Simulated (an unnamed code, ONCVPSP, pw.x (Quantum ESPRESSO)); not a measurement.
Nb (Z = 41): does the ONCV potential hold in the solid?

Nb, optimised norm-conserving Vanderbilt (ONCV), made with ONCVPSP 4.0.1 (PBE, scalar-relativistic). Core [Ar] 3d10, reference 4s2 4p6 4d4 5s1. Waves: 4s+5s: rc 2.05 bohr, ncon 3, nbas 8, qcut 6 1/bohr, 2 projectors; 4p: rc 1.90 bohr, ncon 4, nbas 7, qcut 6.2 1/bohr, 2 projectors, debl 1.9 Ha; 4d: rc 2.15 bohr, ncon 3, nbas 8, qcut 8.1 1/bohr, 1 projector. Local part: polynomial inside 1.60 bohr (lpopt 4, dvloc0 1 Ha). Core correction: none.

Crystal test: fcc Nb in pw.x 7.5, no spin, 13³ k-points, Fermi–Dirac smearing 0.01 Ry, cutoffs 50/200 Ry. The lattice is a test structure that the element need not adopt, and mesh and smearing are coarse.

pw.x input:

```
&control
  calculation='scf', prefix='x', pseudo_dir='./', outdir='./tmp', tstress=.true., disk_io='low'
/
&system
  ibrav=0, nat=1, ntyp=1, ecutwfc=50, ecutrho=200, nbnd=14,
  occupations='smearing', smearing='fd', degauss=0.01
/
&electrons
  conv_thr=1e-09, mixing_beta=0.4, electron_maxstep=70
/
ATOMIC_SPECIES
Nb 1.0 Nb.UPF
CELL_PARAMETERS angstrom
  0.00000000 2.10948094 2.10948094
  2.10948094 0.00000000 2.10948094
  2.10948094 2.10948094 0.00000000
ATOMIC_POSITIONS crystal
Nb 0.0000 0.0000 0.0000
K_POINTS automatic
13 13 13 0 0 0
```

```bash
pw.x < Nb.scf.in > Nb.scf.out
```

**Question.** How does the run end?

**Answer.** It converges; the pressure is 0.84 GPa against 0.27 GPa from all-electron LAPW. Atomic configuration tests: 1 of 4 tests not solved or not reliable. The log shows:

```
     number of Kohn-Sham states=           14
     kinetic-energy cutoff     =      50.0000  Ry
     charge density cutoff     =     200.0000  Ry
     scf convergence threshold =      1.0E-09
     Exchange-correlation= PBE
     number of k points=    84  Fermi-Dirac smearing, width (Ry)=  0.0100
     iteration #  1     ecut=    50.00 Ry     beta= 0.40
     total energy              =    -115.07618574 Ry
     estimated scf accuracy    <       0.09857094 Ry
     iteration #  2     ecut=    50.00 Ry     beta= 0.40
     total energy              =    -115.07935839 Ry
     estimated scf accuracy    <       0.01214336 Ry
     iteration #  3     ecut=    50.00 Ry     beta= 0.40
     total energy              =    -115.08071418 Ry
     estimated scf accuracy    <       0.00081466 Ry
     iteration #  4     ecut=    50.00 Ry     beta= 0.40
     total energy              =    -115.08075851 Ry
     estimated scf accuracy    <       0.00002973 Ry
     iteration #  5     ecut=    50.00 Ry     beta= 0.40
     total energy              =    -115.08076403 Ry
     estimated scf accuracy    <       0.00000081 Ry
     iteration #  6     ecut=    50.00 Ry     beta= 0.40
     total energy              =    -115.08076417 Ry
     estimated scf accuracy    <       0.00000005 Ry
     iteration #  7     ecut=    50.00 Ry     beta= 0.40
     total energy              =    -115.08076416 Ry
     estimated scf accuracy    <       0.00000002 Ry
     iteration #  8     ecut=    50.00 Ry     beta= 0.40
     the Fermi energy is    17.3072 ev
!    total energy              =    -115.08076417 Ry
     estimated scf accuracy    <          3.2E-10 Ry
     smearing contrib. (-TS)   =      -0.00686424 Ry
     The total energy is F=E-TS. E is the sum of the following terms:
     one-electron contribution =     -20.50778439 Ry
     hartree contribution      =      16.30991971 Ry
     xc contribution           =     -13.68896015 Ry
     ewald contribution        =     -97.18707509 Ry
     convergence has been achieved in   8 iterations
          total   stress  (Ry/bohr**3)                   (kbar)     P=        8.42
```

Time and hardware: one of the runs behind this, made with ONCVPSP, took 3 s (wall time) on one thread (processor not recorded). Command: `oncvpsp.x < Nb.dat > Nb.out`.
